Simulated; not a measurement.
This guess for Ga2BSb3 is about to be relaxed.

```yaml
crystal:
  lattice:
    - [-1.99675, 1.99675, 8.47148]
    - [1.99675, -1.99675, 8.47148]
    - [1.99675, 1.99675, -8.47148]
  atoms:
    - { symbol: Ga, position: [0.83333, 0.83333, 0.00000] }
    - { symbol: Ga, position: [0.16667, 0.16667, 0.00000] }
    - { symbol: B, position: [0.50000, 0.50000, 0.00000] }
    - { symbol: Sb, position: [0.41667, 0.91667, 0.50000] }
    - { symbol: Sb, position: [0.08333, 0.58333, 0.50000] }
    - { symbol: Sb, position: [0.75000, 0.25000, 0.50000] }
```

All numbers below come from DFT PBE, scalar-relativistic, plane waves, PAW. Cutoff 420 eV, Gaussian smearing, Γ-centred meshes. Cell and atoms relax first on a coarse mesh and then on a finer one. In between, the cell is made exact in the group found at 0.06 Å. In metals the finer mesh still leaves noise of several meV/atom or more. The steps can't lower the symmetry of their start. No spin polarisation.

A guess keeps its type if space group and coordination stay and the shape of the cell changes little (axis ratios within about 15 %, angles within 6°); the volume may change.

**Question.** Does it keep its structure type, or change into something else?

**Answer.** It keeps its type. The symmetry stays I-4m2 (No. 119). The volume per atom grows by 14.3 %, from 22.5 to 25.7 Å³. The shortest distance goes from 2.45 Å (B–Sb and Ga–Sb) to 2.41 Å (B–Sb). The ratio c/a of the conventional cell changes by a factor of 1.03. Counting neighbours within 15 % of an atom's shortest distance, the start has B 4, Ga 4, Sb 4 and the end B 4, Ga 4, Sb 4.

The zero of energy is the elements' standard structures at the same level; no fitted shifts are applied.

**Question.** At what energy does it end?

**Answer.** +0.14 eV/atom. The separate elements lie lower, so it is unstable against them.

The last run used a 12×12×12 mesh for its 6-atom cell and Gaussian smearing of 0.10 eV. These runs have no spin–orbit coupling, which can matter for Sb. Symmetry constrained the relaxation, so the result can be a saddle point.

Wall time of the runs with 6 atoms in the input, where recorded: PBE single point, 15 s; PBE cell relaxation (2 runs), 91 s to 6.7 min each. They ran on one thread of Intel Xeon Platinum 8259CL (Skylake/Cascade Lake). Launch command: `dft run input.yaml --threads 1 --pin off --max-ram 2560MiB --backend cpu --events-out ev --progress --plain --runs-dir out`. The times give a sense of scale, and aren't a controlled comparison. The hosts were shared with other jobs. The program was a development build.
